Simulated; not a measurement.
# Relativistic treatment of GdBi

```
Gd Bi
1.0
     0.00000    3.20359    3.20359
     3.20359    0.00000    3.20359
     3.20359    3.20359    0.00000
Gd Bi
1 1
Cartesian
  0.0000 0.0000 0.0000
  3.2036 3.2036 3.2036
```

Atoms are numbered in the order listed.

The cell was built from the rocksalt type and relaxed in the same program, and has space group Fm-3m; it needn't be a known or the stable phase.

Semilocal functionals without a Hubbard term describe localised f shells poorly; where the shell is localised, the real material differs.

The magnetic state is the one reached from the start moments; no search over orders was made, so it needn't be the ground state.

One fixed cell is solved with PBE by all-electron LAPW under different relativistic treatments. Pressure is positive in compression.

The runs use a Γ-centred 11×11×11 k mesh, Fermi–Dirac smearing of 0.05 eV, basis error target 0.25 meV/atom, spin-polarised from start moments Gd1 7 μB.

```
                          setting  P (GPa)
              scalar-relativistic     0.00
                 non-relativistic        ?
         with spin–orbit coupling        ?
scalar-relativistic, point nuclei     0.01
```

(1) What belongs in the row "non-relativistic", column "P (GPa)"?

(2) What belongs in the row "with spin–orbit coupling", column "P (GPa)"?

Answers

(1) 6.09.

(2) -0.16.

Time and hardware: 4 timed runs behind this (inputs of 2 atoms) took 50 s to 12 min of wall time each, on one thread of Intel Xeon Platinum 8488C (Sapphire Rapids), where recorded. Launch command: `dft run input.yaml --threads 1 --pin off --max-ram 3072MiB --backend cpu --events-out ev --progress --plain --runs-dir out`. Some hosts were shared, and the program was a development build.
